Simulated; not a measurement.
**MgCu2-type ThIr₂**

Method: PBE, scalar-relativistic; no spin polarisation; PAW, 420 eV, 8×8×8 k-mesh, Gaussian smearing of 0.05 eV. The datasets are the program's generated set soft_2.

```xyz
6
Lattice="0.0000 3.8538 3.8538 3.8538 0.0000 3.8538 3.8538 3.8538 0.0000" Properties=species:S:1:pos:R:3 pbc="T T T"
Th    5.7808    5.7808    5.7808
Th    3.8538    3.8538    3.8538
Ir    0.9635    0.9635    0.9635
Ir    0.9635    2.8904    2.8904
Ir    2.8904    0.9635    2.8904
Ir    2.8904    2.8904    0.9635
```

The start was a prototype's sites filled with these elements; the Crystallography Open Database holds the compound in this structure.

The run above is the reference. The same cell was run again with other input settings; several of them aren't fit for production, so the rows show the settings' effect and aren't properties of the material.

```tsv
keys changed	outcome	ΔE (meV/atom)	P (GPa)	gap on the mesh (eV)	cell moment (μB)	largest force component (eV/Å)	SCF iterations	rough core-seconds	new warnings
none (reference)	converged	0.0	0.0	metal	–	0.000	–	–	–
scf.occupations.width: 0.05 → null; scf.occupations.method: "gaussian" → "tetrahedron_uncorrected"	converged	6.2	0.1	metal	–	0.000	6	12	band table not solved further
scf.occupations.method: "gaussian" → "cold"; scf.occupations.width: 0.05 → 0.005; hamiltonian.xc: "pbe" → "lda"	converged	–	-11.0	metal	–	0.000	6	11	–
basis.ecutwfc: 420 → "58.8 Ry"	converged	-2.6	-0.1	metal	–	0.000	8	29	–
hamiltonian.pseudopotentials: {"kind": "nc"}; kpoints.mp_grid.grid: [8, 8, 8] → [10, 10, 10]	converged	–	2.8	metal	–	0.000	9	27	cutoff below recommended
basis.ecutwfc: 420 → "40.4 Ry"	converged	-2.4	-0.1	metal	–	0.000	8	26	–
scf.lower_state_search: "standard"; scf.occupations.method: "gaussian" → "methfessel_paxton"; scf.occupations.width: 0.05 → 0.001	converged	0.0	-0.1	metal	–	0.000	6	11	–
hamiltonian.hubbard: {"sites": [{"species": "Ir", "l": "d", "u_eff": 5.0}], "double_counting": "amf"}	converged	–	0.4	metal	–	0.000	10	26	filled band counts differ across k points
scf.eigensolver.kind: "davidson"; basis.precision: "f64"; scf.n_extra_bands: 2	converged	0.0	0.0	metal	–	0.000	8	20	–
```

ΔE is the energy with the smearing extrapolated to zero. It is left out where the change alters the Hamiltonian or the spin treatment. The varied runs start from atomic densities (corrected by the program's trained start where that serves), with the default search for lower states unless a row changes it.

Problem. What happens with these changes: hamiltonian.xc: "pbe" → "rpbe"?

Solution. outcome converged, P (GPa) 2.9, gap on the mesh (eV) metal, largest force component (eV/Å) 0.000, SCF iterations 8, rough core-seconds 14.

Other pseudopotential files need their own cutoff; where it is too low, pressure and moments show the cutoff and not the files.

Of the reference: These numbers lack spin–orbit coupling.

Hardware for the timed runs behind this: 4 threads of Arm Neoverse V1. The hosts were shared with other jobs. The program was a development build.
